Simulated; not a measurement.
Input for the program (plane-wave DFT, PAW):

```yaml
crystal:
  lattice:
    - [4.0557838511, 0.0, 0.0]
    - [-2.0278919255, 3.5124118473, 0.0]
    - [0.0, 0.0, 32.0]
  atoms:
    - { symbol: Ca, position: [0.0, 0.0, 0.5025777488] }
    - { symbol: Cl, position: [0.3333333333, 0.6666666667, 0.5456114412] }
    - { symbol: Br, position: [0.6666666667, 0.3333333333, 0.45181081] }
  periodic: [true, true, false]
basis:
  ecutwfc: 420
kpoints:
  mp_grid: { grid: [6, 6, 1] }
  band_path:
    path:
      - [0, 0, 0]
      - [0.5, 0, 0]
      - [0.3333333333333, 0.3333333333333, 0]
      - [0, 0, 0]
    npoints: 8
hamiltonian:
  xc: pbe
  dispersion: d3bj
scf:
  occupations: { method: gaussian, width: 0.02 }
output:
  forces: true
  stress: true
  eigenvalues: true
  write_density: true
  write_potential: true
  elf: true
  volumetric_format: npy
relax:
  adjacent_minimum: "off"
  f_tol: 0.01
  max_steps: 40
```

Command:
```bash
dft run input.yaml --threads 1 --pin off --max-ram 3072MiB --backend cpu --events-out ev --progress --plain --runs-dir out
```

The calculation used an electronic-structure code, DFT PBE+D3(BJ), scalar-relativistic, plane waves, PAW.

Abridged output (iterations and final results):

```
SCF iter   1: F=—  HF=-5686.691017 eV  |F-HF|=—  |Δ(HF+E_count)|=         —  Δρ=3.39e-4  dr2=1.92e-3  ethr=1.77e-3  ⟨swp⟩=20.1  Hψ=1400  notcnv=0
SCF iter   2: F=—  HF=-5686.694023 eV  |F-HF|=—  |Δ(HF+E_count)|=   3.01e-3  Δρ=2.85e-4  dr2=1.58e-3  ethr=7.98e-6  ⟨swp⟩=5.6  Hψ=401  notcnv=0
SCF iter   3: F=—  HF=-5686.693691 eV  |F-HF|=—  |Δ(HF+E_count)|=   3.32e-4  Δρ=1.22e-4  dr2=1.07e-4  ethr=6.60e-6  ⟨swp⟩=2.1  Hψ=178  notcnv=0
SCF iter   4: F=—  HF=-5686.693821 eV  |F-HF|=—  |Δ(HF+E_count)|=   1.30e-4  Δρ=7.18e-5  dr2=5.39e-5  ethr=4.46e-7  ⟨swp⟩=3.1  Hψ=249  notcnv=0
SCF iter   5: F=—  HF=-5686.693823 eV  |F-HF|=—  |Δ(HF+E_count)|=   2.68e-6  Δρ=2.89e-5  dr2=6.22e-6  ethr=2.24e-7  ⟨swp⟩=2.3  Hψ=157  notcnv=0
SCF iter   6: F=-5686.693840 eV  HF=-5686.693839 eV  |F-HF|=1.31e-6  |Δ(HF+E_count)|=   1.53e-5  Δρ=7.80e-6  dr2=4.86e-7  ethr=1.04e-8  ⟨swp⟩=25.0  Hψ=1429  notcnv=0
SCF iter   7: F=-5686.693840 eV  HF=-5686.693840 eV  |F-HF|=6.08e-8  |Δ(HF+E_count)|=   1.50e-6  Δρ=2.25e-6  dr2=1.32e-8  ethr=2.03e-9  ⟨swp⟩=13.4  Hψ=1087  notcnv=0
SCF iter   8: F=-5686.693840 eV  HF=-5686.693840 eV  |F-HF|=8.20e-10  |Δ(HF+E_count)|=   6.32e-8  Δρ=4.48e-7  dr2=8.33e-10  ethr=5.48e-11  ⟨swp⟩=9.9  Hψ=864  notcnv=0
SCF 1 converged in 8 iterations: F = -5686.693840 eV  dr2 = 8.33e-10
relax step   1: F+E_penalty+E_count = -5686.69384015 eV  Δ(F+E_penalty+E_count) = +0.000e0 eV  max|allowed force component| = 1.912e-1 eV/Å  Δτ_max = 0.0000 Å  (8 SCF iters, dr2 threshold 2.50e-6 eV, accepted)
Initial density: handed on by an earlier stage of this run
Initial wavefunctions: those handed on with the density
SCF iter   1: F=—  HF=-5686.703037 eV  |F-HF|=—  |Δ(HF+E_count)|=         —  Δρ=1.12e-3  dr2=2.14e-2  ethr=9.30e-5  ⟨swp⟩=3.3  Hψ=513  notcnv=0  defer=1
SCF iter   2: F=—  HF=-5686.698227 eV  |F-HF|=—  |Δ(HF+E_count)|=   4.81e-3  Δρ=6.81e-4  dr2=5.00e-3  ethr=8.92e-5  ⟨swp⟩=5.3  Hψ=279  notcnv=0
SCF iter   3: F=—  HF=-5686.696887 eV  |F-HF|=—  |Δ(HF+E_count)|=   1.34e-3  Δρ=2.48e-4  dr2=2.40e-4  ethr=2.08e-5  ⟨swp⟩=3.1  Hψ=199  notcnv=0
SCF iter   4: F=—  HF=-5686.696977 eV  |F-HF|=—  |Δ(HF+E_count)|=   9.00e-5  Δρ=9.20e-5  dr2=1.58e-4  ethr=1.00e-6  ⟨swp⟩=3.9  Hψ=235  notcnv=0
SCF iter   5: F=—  HF=-5686.696943 eV  |F-HF|=—  |Δ(HF+E_count)|=   3.41e-5  Δρ=3.38e-5  dr2=3.23e-6  ethr=6.57e-7  ⟨swp⟩=2.0  Hψ=150  notcnv=0
SCF iter   6: F=-5686.696944 eV  HF=-5686.696944 eV  |F-HF|=1.36e-7  |Δ(HF+E_count)|=   1.07e-6  Δρ=1.35e-5  dr2=4.15e-7  ethr=9.52e-9  ⟨swp⟩=20.0  Hψ=1339  notcnv=0
SCF 2 converged in 6 iterations: F = -5686.696944 eV  dr2 = 4.15e-7
relax step   2: F+E_penalty+E_count = -5686.69694409 eV  Δ(F+E_penalty+E_count) = -3.104e-3 eV  max|allowed force component| = 1.563e-1 eV/Å  Δτ_max = 0.0727 Å  (6 SCF iters, dr2 threshold 2.28e-6 eV, accepted)
SCF iter   1: F=—  HF=-5686.702421 eV  |F-HF|=—  |Δ(HF+E_count)|=         —  Δρ=4.72e-4  dr2=3.76e-3  ethr=1.56e-4  ⟨swp⟩=4.1  Hψ=341  notcnv=0
SCF iter   2: F=—  HF=-5686.701504 eV  |F-HF|=—  |Δ(HF+E_count)|=   9.16e-4  Δρ=2.79e-4  dr2=7.55e-4  ethr=1.57e-5  ⟨swp⟩=4.0  Hψ=322  notcnv=0  defer=2
SCF iter   3: F=—  HF=-5686.701392 eV  |F-HF|=—  |Δ(HF+E_count)|=   1.13e-4  Δρ=9.79e-5  dr2=3.49e-5  ethr=3.15e-6  ⟨swp⟩=2.3  Hψ=189  notcnv=0
SCF iter   4: F=—  HF=-5686.701388 eV  |F-HF|=—  |Δ(HF+E_count)|=   3.55e-6  Δρ=2.65e-5  dr2=9.80e-6  ethr=1.45e-7  ⟨swp⟩=3.1  Hψ=223  notcnv=0
SCF iter   5: F=-5686.701386 eV  HF=-5686.701386 eV  |F-HF|=2.49e-7  |Δ(HF+E_count)|=   1.91e-6  Δρ=1.26e-5  dr2=7.10e-7  ethr=6.36e-9  ⟨swp⟩=17.0  Hψ=1337  notcnv=0
SCF 3 converged in 5 iterations: F = -5686.701386 eV  dr2 = 7.10e-7
relax step   3: F+E_penalty+E_count = -5686.70138586 eV  Δ(F+E_penalty+E_count) = -4.442e-3 eV  max|allowed force component| = 6.694e-3 eV/Å  Δτ_max = 0.0309 Å  (5 SCF iters, dr2 threshold 1.53e-6 eV, accepted)
SCF iter   1: F=—  HF=-5686.701372 eV  |F-HF|=—  |Δ(HF+E_count)|=         —  Δρ=1.26e-5  dr2=7.09e-7  ethr=2.96e-9  ⟨swp⟩=1.0  Hψ=392  notcnv=0
SCF iter   2: F=—  HF=-5686.701386 eV  |F-HF|=—  |Δ(HF+E_count)|=   1.38e-5  Δρ=6.70e-6  dr2=3.89e-7  ethr=2.96e-9  ⟨swp⟩=2.0  Hψ=154  notcnv=0
SCF iter   3: F=-5686.701386 eV  HF=-5686.701386 eV  |F-HF|=2.31e-9  |Δ(HF+E_count)|=   4.93e-8  Δρ=4.40e-6  dr2=6.58e-8  ethr=4.17e-10  ⟨swp⟩=11.7  Hψ=1081  notcnv=0
SCF 4 converged in 3 iterations: F = -5686.701386 eV  dr2 = 6.58e-8
relax step   4: F+E_penalty+E_count = -5686.70138613 eV  Δ(F+E_penalty+E_count) = -2.783e-7 eV  max|allowed force component| = 7.055e-3 eV/Å  Δτ_max = 0.0000 Å  (3 SCF iters, accepted)
WARN: The output density's exchange-correlation potential varies sharply where the density is thin. Do not read a vacuum level from v_tot or v_xc, or from such a field of the output density. On a cell that repeats whose density bears no net charge and no dipole along the vacuum's axis use v_es (v_loc + v_h of the components); under efield.dipole_correction with no amplitude use v_es + v_field, which holds any external_charges[].barrier, or the levels of the report's work_function block, which leave it out; under a non-zero efield.amplitude the vacuum is tilted and has no level; on a cell that repeats and bears such a dipole with no correction it is tilted too, and efield.dipole_correction wi ...
SCF converged after 3 iterations
Free energy (F): -5686.701386 eV
Harris-Foulkes:  -5686.701386 eV  (|F-HF|=2.31e-9)
Internal energy: -5686.701386 eV  (E = F + TS)
E sigma→0 (E₀):  -5686.701386 eV
Fermi energy:    -5.103161 eV
--- Per-component energies (eV) ---
  E_band       = -442.369270
  E_kinetic    = 573.950291
  E_local      = -25057.027025  (includes V_loc(G=0)·N_el)
  E_nonlocal   = 162.351407
  E_hartree    = 12174.945974
  E_xc         = -510.245733
  E_vxc        = -398.516858  (∫ρ·V_xc dr)
  E_paw        = -3764.316323  (= ΣΔE_a)
  E_vpaw       = -73.019054  (= ΣTr[D̂ρ^β])
  E_aug_tail   = 0.000085  (compensation charges beyond the density's cutoff)
  E_ewald      = 10734.143517
  E_disp       = -0.503578  (pairwise vdW)
  E_smearing   =  0.000000  (= −TS)
--- Forces (eV/Å), atoms counted from 1 ---
  atom   1  Ca     0.00000000     0.00000000     0.00246371
  atom   2  Cl     0.00000000     0.00000000    -0.00705188
  atom   3  Br     0.00000000     0.00000000     0.00459614
--- 2D stress c σ (N/m, compression-positive) ---
        0.644248       0.000000       0.000000
        0.000000       0.644248       0.000000
        0.000000       0.000000       0.000000
  P = ½ c Tr σ = 0.6442 N/m
--- Band table (eV; the first three rows and the last of 7) ---
  k-point 0: bands = ["-46.1473", "-27.2229", "-27.1396", "-27.1396", "-20.8519", "-20.1610", "-9.6877", "-8.9095", "-8.9095", "-8.0955", "-7.5816", "-7.5816", "-2.0178 (-2.0178°)", "-1.7283", "-1.7283", "-1.4584"]
  k-point 1: bands = ["-46.1455", "-27.2118", "-27.1750", "-27.1457", "-20.7900", "-20.1379", "-9.5728", "-9.1965", "-8.9203", "-8.1905", "-7.9011", "-7.7059", "-2.0405", "-1.4359", "-1.3980", "-1.2783"]
  k-point 2: bands = ["-46.1418", "-27.2479", "-27.1855", "-27.1579", "-20.6896", "-20.0656", "-9.7231", "-9.3427", "-8.9509", "-8.6824", "-8.0625", "-7.9205", "-2.4480", "-1.0428", "-0.8415", "-0.5781"]
  k-point 6: bands = ["-46.1391", "-27.2398", "-27.2255", "-27.1698", "-20.6288", "-19.9938", "-9.5723", "-9.5225", "-9.2055", "-8.5866", "-8.5573", "-8.2241", "-1.4544", "-1.3613", "-1.2052", "-0.1506"]
  ° read free of the cell's end (the report's vacuum.weakly_bound_levels)
--- Relaxed structure (4 steps of the walk, 4 accepted, 0 SCFs on fresh bases) ---
  F+E_penalty+E_count = -5686.70138613 eV   max|allowed force component| = 7.055e-3 eV/Å
  cell:  # Å, volume = 455.8587 Å³
    - [4.05578385, 0.0, 0.0]
    - [-2.02789192, 3.51241184, 0.0]
    - [0.0, 0.0, 32.0]
  atoms:
    - { symbol: Ca, position: [0.0, 0.0, 0.50253464] }
    - { symbol: Cl, position: [0.33333333, 0.66666666, 0.54691801] }
    - { symbol: Br, position: [0.66666666, 0.33333333, 0.45054734] }
```

The relaxation met its thresholds.

Time and hardware: the PBE+D3(BJ) relaxation behind this (3 atoms in its input) took 34 s of wall time on one thread (processor not recorded). The program was a development build.
